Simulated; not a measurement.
## HfAl5N6: competing structures

Theory: DFT PBE, scalar-relativistic, plane waves, PAW. Settings: cutoff 420 eV, Γ-centred meshes spaced at most about 0.3 Å⁻¹, and about 0.25 Å⁻¹ or finer for metals (2π included), Gaussian smearing. No spin polarisation.

The zero of energy is the elements' standard structures at the same level (N₂ as a molecule); no fitted shifts are applied.

Temperature and zero-point effects are left out. Only the structures computed here compete, so a lower one can exist. Spin–orbit coupling, which can matter for Hf, is left out.

Invented guesses were relaxed alike, and ends that match in structure were merged. ΔE counts from the first row. Coordination counts N atoms around Al and Hf (those within 1.25 times the shortest such distance or 1.15 times the sum of covalent radii, 1.27 where that leaves under three). The ends were matched against large subsets of the Crystallography Open Database and the Materials Project, so a missing match doesn't prove that a structure is unreported.

| # | reached from | type and space group | atoms | Å³/atom | coordination | ΔE (meV/atom) | gap on mesh (eV) | in databases |
| --- | --- | --- | --- | --- | --- | --- | --- | --- |
| 1 | Hf and Al ordered on rock salt sites | P-3m1 (No. 164) | 12 | 9.0 | Hf 6, Al 6 | 0 | 0.00 | no match |
| 2 | Hf and Al ordered on rock salt sites | P4/mmm (No. 123) | 12 | 9.3 | Hf 6, Al 6 | 68 | 0.00 | no match |
| 3 | Hf and Al ordered on rock salt sites | Cmmm (No. 65) | 12 | 9.3 | Hf 6, Al 6 | 149 | 0.00 | no match |

The lowest: Space group P-3m1 (No. 164), trigonal, a = 2.931 Å, c = 14.589 Å. Hf is surrounded by 6 N at 2.24 Å, 6 Hf at 2.93 Å and 6 Al at 3.10 Å; around Al on a site of symmetry 3m lie 6 N at 2.06 Å; around Al on a second site of symmetry 3m lie 6 N at 2.03–2.06 Å, 9 Al at 2.90–2.93 Å and 3 Hf at 3.10 Å; Al on a site of symmetry -3m has 6 N at 2.06 Å; around N on its first site lie 6 Al at 2.06 Å; 2 more sites not described. Its energy over the elements is −1.19 eV/atom. Whether it is stable depends on the other phases of the system, which aren't compared here. An observed structure of this formula, if there is one, may be missing.

```cif
data_structure
_symmetry_space_group_name_H-M 'P-3m1'
_symmetry_Int_Tables_number 164
_cell_length_a 2.9306
_cell_length_b 2.9306
_cell_length_c 14.5895
_cell_angle_alpha 90.000
_cell_angle_beta 90.000
_cell_angle_gamma 120.000
_cell_volume 108.51
loop_
_atom_site_label
_atom_site_type_symbol
_atom_site_symmetry_multiplicity
_atom_site_Wyckoff_symbol
_atom_site_fract_x
_atom_site_fract_y
_atom_site_fract_z
_atom_site_occupancy
Hf1 Hf 1 b 0.00000 0.00000 0.50000 1
Al1 Al 2 d 0.33333 0.66667 0.83928 1
Al2 Al 2 d 0.66667 0.33333 0.67824 1
Al3 Al 1 a 0.00000 0.00000 0.00000 1
N1 N 2 c 0.00000 0.00000 0.75905 1
N2 N 2 d 0.33333 0.66667 0.60110 1
N3 N 2 d 0.33333 0.66667 0.08034 1
```

The second: Space group P4/mmm (No. 123), tetragonal, a = 2.979 Å, c = 12.509 Å. Hf has 4 N at 2.11 Å, 2 N at 2.29 Å, 4 Hf at 2.98 Å and 8 Al at 3.10 Å; Al on a site of symmetry 4mm has 5 N at 2.00–2.11 Å, 1 N at 2.27 Å, 8 Al at 2.91–2.98 Å and 4 Hf at 3.10 Å; around Al on a second site of symmetry 4mm lie 2 N at 1.98 Å and 4 N at 2.11 Å; N on a site of symmetry 4mm is surrounded by 1 Al at 1.98 Å, 4 Al at 2.11 Å and 1 Hf at 2.29 Å; 4 more sites not described. Counting N atoms around Al and Hf, the first and the second both have Hf 6, Al 6. Cells relaxed within their symmetry can be saddle points.

```cif
data_structure
_symmetry_space_group_name_H-M 'P4/mmm'
_symmetry_Int_Tables_number 123
_cell_length_a 2.9791
_cell_length_b 2.9791
_cell_length_c 12.5085
_cell_angle_alpha 90.000
_cell_angle_beta 90.000
_cell_angle_gamma 90.000
_cell_volume 111.01
loop_
_atom_site_label
_atom_site_type_symbol
_atom_site_symmetry_multiplicity
_atom_site_Wyckoff_symbol
_atom_site_fract_x
_atom_site_fract_y
_atom_site_fract_z
_atom_site_occupancy
Hf1 Hf 1 a 0.00000 0.00000 0.00000 1
Al1 Al 2 h 0.50000 0.50000 0.18146 1
Al2 Al 2 g 0.00000 0.00000 0.34143 1
Al3 Al 1 d 0.50000 0.50000 0.50000 1
N1 N 2 g 0.00000 0.00000 0.18303 1
N2 N 2 h 0.50000 0.50000 0.34101 1
N3 N 1 b 0.00000 0.00000 0.50000 1
N4 N 1 c 0.50000 0.50000 0.00000 1
```

Some types were kept out of the candidates beforehand, so the set may lack a known form.
